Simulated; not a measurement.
14N nuclear quadrupole resonance in TaNO under strain

Cell: a COD entry, relaxed with PBE at fixed cell and then changed (z stretched by 2 %, ions relaxed).

```yaml
crystal:
  lattice:
    - [4.99000, 0.00000, 0.00000]
    - [0.00000, 5.05000, 0.00000]
    - [-0.88509, 0.00000, 5.22660]
  atoms:
    - { symbol: Ta, position: [0.29371, 0.04564, 0.21665] }
    - { symbol: Ta, position: [0.70629, 0.54564, 0.28335] }
    - { symbol: Ta, position: [0.70629, 0.95436, 0.78335] }
    - { symbol: Ta, position: [0.29371, 0.45436, 0.71665] }
    - { symbol: N, position: [0.44400, 0.75599, 0.47712] }
    - { symbol: N, position: [0.55600, 0.25599, 0.02288] }
    - { symbol: N, position: [0.55600, 0.24401, 0.52288] }
    - { symbol: N, position: [0.44400, 0.74401, 0.97712] }
    - { symbol: O, position: [0.06139, 0.32303, 0.34973] }
    - { symbol: O, position: [0.93861, 0.82303, 0.15027] }
    - { symbol: O, position: [0.93861, 0.67697, 0.65027] }
    - { symbol: O, position: [0.06139, 0.17697, 0.84973] }
```

Atom numbers follow the list; atoms alike are taken as one site, whose name carries the number of the first.

Computed with an electronic-structure code: DFT, PBE, plane waves and PAW, scalar-relativistic, 420 eV cutoff, Γ-centred 6×6×6 k-points, Fermi–Dirac smearing 0.02 eV.

14N: I = 1, Q = 20.44 mb (year-2017 value). Static lattice, zero field.

(1) The simulated lines lie at 0.115, 0.368, 0.482 MHz. What are |C_Q|, η and |V_zz| at N?

## Answers

(1) For I = 1 the lines are ν± = (3/4)|C_Q|(1 ± η/3) and ν₀ = |C_Q|η/2. Here |C_Q| = 0.567 MHz, η = 0.41 and |V_zz| = 1.15 × 10²¹ V/m². The calculation gives V_zz positive; the lines don't show the sign. The site has 4 Ta at 2.06–2.19 Å.

Without spin–orbit coupling the gradients at and beside Ta can be off by some per cent, at some sites by more.

Time and hardware: the run behind this (12 atoms in its input) took 48 s (wall time) on 4 threads of Arm Neoverse V1, with a peak memory of 0.89 GiB. Launch command: `dft run input.yaml --threads 4 --pin off --max-ram 8192MiB --backend cpu --events-out ev --progress --plain --runs-dir out`. The host was shared with other jobs. The program was a development build.
